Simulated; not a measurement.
Na₂Te: frozen-core PAW against all-electron methods

```xyz
3
Lattice="0.0000 3.6644 3.6644 3.6644 0.0000 3.6644 3.6644 3.6644 0.0000" Properties=species:S:1:pos:R:3 pbc="T T T"
Te    0.0000    0.0000    0.0000
Na    1.8322    1.8322    1.8322
Na    5.4966    5.4966    5.4966
```

Atoms are numbered in the order listed.

Conventional cell: a = 7.329 Å, b = 7.329 Å, c = 7.329 Å, α = 90.00°, β = 90.00°, γ = 90.00°. Te (atom 1) has 8 Na at 3.17 Å as nearest neighbours. Around Na (atom 2) lie 4 Te at 3.17 Å.

The structure comes from a relaxation in the same program, started in the fluorite type, and has space group Fm-3m. Whether it is a known phase or the ground state wasn't checked.

Spin–orbit coupling is left out, though it moves levels of the heavy atoms by tenths of an eV or more.

Levels of theory: DFT, PBE, PAW with the program's default frozen-core files, scalar-relativistic; DFT, PBE, all-electron LAPW, scalar-relativistic.

For PAW: a Γ-centred 9×9×9 k mesh, Fermi–Dirac smearing of 0.03 eV, cutoff 420 eV, no spin polarisation. LAPW targets a basis error of 1 meV/atom. The runs share mesh, smearing and spin set-up. Plane-wave (PAW) pressures include the program's estimate of the Pulay term.

Stress and pressure are positive in compression.

Levels count from the top of the valence band.

PAW results:

```tsv
quantity	PAW
pressure (GPa)	0.02
band gap (eV)	2.034
highest filled level at X (eV)	-0.583
lowest empty level at X (eV)	3.063
highest filled level at L (eV)	-0.191
lowest empty level at L (eV)	3.436
highest filled level at K (eV)	-0.460
lowest empty level at K (eV)	3.634
```

**Question.** What does full-potential LAPW give for the same quantities?

**Answer.** 
```
                      quantity    LAPW
                pressure (GPa)    0.04
                 band gap (eV)   2.033
highest filled level at X (eV)  -0.583
  lowest empty level at X (eV)   3.063
highest filled level at L (eV)  -0.191
  lowest empty level at L (eV)   3.436
highest filled level at K (eV)  -0.459
  lowest empty level at K (eV)   3.634
```

Of two timed runs behind this (inputs of 3 atoms), the shorter took 20 s of wall time and the longer 23 s, on one thread of Arm Neoverse V1. Launch command: `dft run input.yaml --threads 1 --pin off --max-ram 3072MiB --backend cpu --events-out ev --progress --plain --runs-dir out`. The hosts were shared with other jobs. The program was a development build.
